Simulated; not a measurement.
**Structure relaxation of TaGa3**

Level of theory: DFT PBE, scalar-relativistic, plane waves, PAW. Cutoff 420 eV, Γ-centred k mesh, Gaussian smearing, no spin polarisation in the final step.

TaGa3 was placed on the BiF3 (D0_3) structure type (Fm-3m, No. 225), with Ta in place of Bi, Ga in place of F, at a guessed volume.

```
CELL_PARAMETERS angstrom
0.00000 3.21700 3.21700
3.21700 0.00000 3.21700
3.21700 3.21700 0.00000
ATOMIC_POSITIONS crystal
Ta 0.00000 0.00000 0.00000
Ga 0.50000 0.50000 0.50000
Ga 0.25000 0.25000 0.25000
Ga 0.75000 0.75000 0.75000
```

Steps on the 6×6×6 mesh (4 atoms). 4 of 4 steps are shown, and the free energy counts from the last. Trial steps that were taken back and renewals of the plane-wave basis can be among the rows.

```tsv
step	ΔF (meV/atom)	V (Å³/atom)	P (GPa)
1	15.7	16.65	5.50
2	5.4	18.18	-2.67
3	0.4	17.65	-0.21
4	0.0	17.65	-0.21
```

A final relaxation ran on a 12×12×12 mesh. The relaxed crystal, Fm-3m (No. 225):

```
Ta Ga
1.0
     0.00000    3.27150    3.27150
     3.27150    0.00000    3.27150
     3.27150    3.27150    0.00000
Ta Ga
1 3
Direct
  0.00000 0.00000 0.00000
  0.50000 0.50000 0.50000
  0.25000 0.25000 0.25000
  0.75000 0.75000 0.75000
```

| Item | Value |
| --- | --- |
| Volume per atom | 17.51 Å³ |
| Density | 9.25 g/cm³ |
| Energy over the elements | 0.40 eV/atom |
| Gap on the 12×12×12 mesh | 0 eV (a metal) |

Formation energies are uncorrected and refer to the elements' standard structures at the same level.

The final run used a 12×12×12 mesh on its 4-atom cell and 0.10 eV smearing. The k mesh leaves about 4 meV/atom of noise in metals. Spin–orbit coupling is left out.

Symmetry constrained the relaxation, so the result can be a saddle point.

Cost: 3 runs of about 0.94 core-minutes in all, on Arm Neoverse V1 (shared hosts).